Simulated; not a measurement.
Computed with an electronic-structure code, DFT PBE, scalar-relativistic, plane waves, PAW. All cells share a 420 eV cutoff and Γ-centred k meshes spaced about 0.3 Å⁻¹ or finer (0.25 for metals, 2π included). No spin polarisation.

These are static total energies at zero pressure.

Two forms of Nb3Sn2S2 were relaxed alike.

A.

```cif
data_structure
_symmetry_space_group_name_H-M 'Cmmm'
_symmetry_Int_Tables_number 65
_cell_length_a 3.3657
_cell_length_b 26.2305
_cell_length_c 3.3149
_cell_angle_alpha 90.000
_cell_angle_beta 90.000
_cell_angle_gamma 90.000
_cell_volume 292.65
loop_
_atom_site_label
_atom_site_type_symbol
_atom_site_symmetry_multiplicity
_atom_site_Wyckoff_symbol
_atom_site_fract_x
_atom_site_fract_y
_atom_site_fract_z
_atom_site_occupancy
Nb1 Nb 4 j 0.50000 0.06409 0.50000 1
Nb2 Nb 2 a 0.00000 0.00000 0.00000 1
Sn1 Sn 4 j 0.50000 0.19996 0.50000 1
S1 S 4 i 0.00000 0.09965 0.00000 1
```

B.

```cif
data_structure
_symmetry_space_group_name_H-M 'R-3m:H'
_symmetry_Int_Tables_number 166
_cell_length_a 5.8820
_cell_length_b 5.8820
_cell_length_c 14.7278
_cell_angle_alpha 90.000
_cell_angle_beta 90.000
_cell_angle_gamma 120.000
_cell_volume 441.28
loop_
_atom_site_label
_atom_site_type_symbol
_atom_site_symmetry_multiplicity
_atom_site_Wyckoff_symbol
_atom_site_fract_x
_atom_site_fract_y
_atom_site_fract_z
_atom_site_occupancy
Nb1 Nb 9 d 0.66667 0.83333 0.83333 1
Sn1 Sn 3 b 0.66667 0.33333 0.83333 1
Sn2 Sn 3 a 0.00000 0.00000 0.00000 1
S1 S 6 c 0.00000 0.00000 0.71130 1
```

Question: Which form is favoured at zero pressure, and by what margin per atom?

Answer: A is lower, by 39 meV/atom. A has space group Cmmm (No. 65), 20.9 Å³/atom and no gap on its mesh; B has space group R-3m (No. 166), 21.0 Å³/atom and no gap. Counting Nb or Sn atoms around S (for each partner element, those within 1.25 times its shortest distance or 1.15 times the sum of covalent radii, where it is the nearest in units of that sum or under 1.3; a plus sign parts groups by distance over the sum of covalent radii), A has S 5 and B has S 3+7. In A, Nb on a site of symmetry m2m is surrounded by 4 S at 2.54 Å, 4 Nb at 2.90 Å, 5 Nb at 3.31–3.37 Å and 1 Sn at 3.56 Å; Sn is surrounded by 2 Sn at 3.12 Å, 4 Sn at 3.31–3.37 Å, 4 S at 3.54 Å and 1 Nb at 3.56 Å; S is surrounded by 5 Nb at 2.54–2.61 Å, 4 S at 3.31–3.37 Å and 4 Sn at 3.54 Å; 1 more site not described. In B, Nb is surrounded by 2 S at 2.47 Å, 4 Nb at 2.94 Å and 4 Sn at 2.94–2.98 Å; Sn on its first site is surrounded by 6 Nb at 2.94 Å and 2 S at 3.11 Å; S has 3 Nb at 2.47 Å, 1 Sn at 3.11 Å, 3 Sn at 3.46 Å, 3 S at 3.64 Å and 3 Sn at 3.84 Å; 1 more site not described. Both come from trial cells of a structure search.

In Cmmm, R-3m an odd number of electrons in the primitive cell allows no gap without spin; a larger cell or a magnetic state could open one. With atoms moved at random, A came back. B had no clear such test and can be a saddle point.

Wall times, where recorded: PBE cell relaxation (2 runs, 7 atoms), 72 s to 8.7 min each on one thread; PBE phonon run, 27 min on 3 threads. They ran on AMD EPYC 7R43 (Zen 3). Launch command of the longest: `dft run input.yaml --threads 3 --pin off --max-ram 7680MiB --backend cpu --events-out ev --progress --plain --runs-dir out`. The times give a sense of scale, and aren't a controlled comparison. The hosts were shared, so the times are rough. The program was a development build.
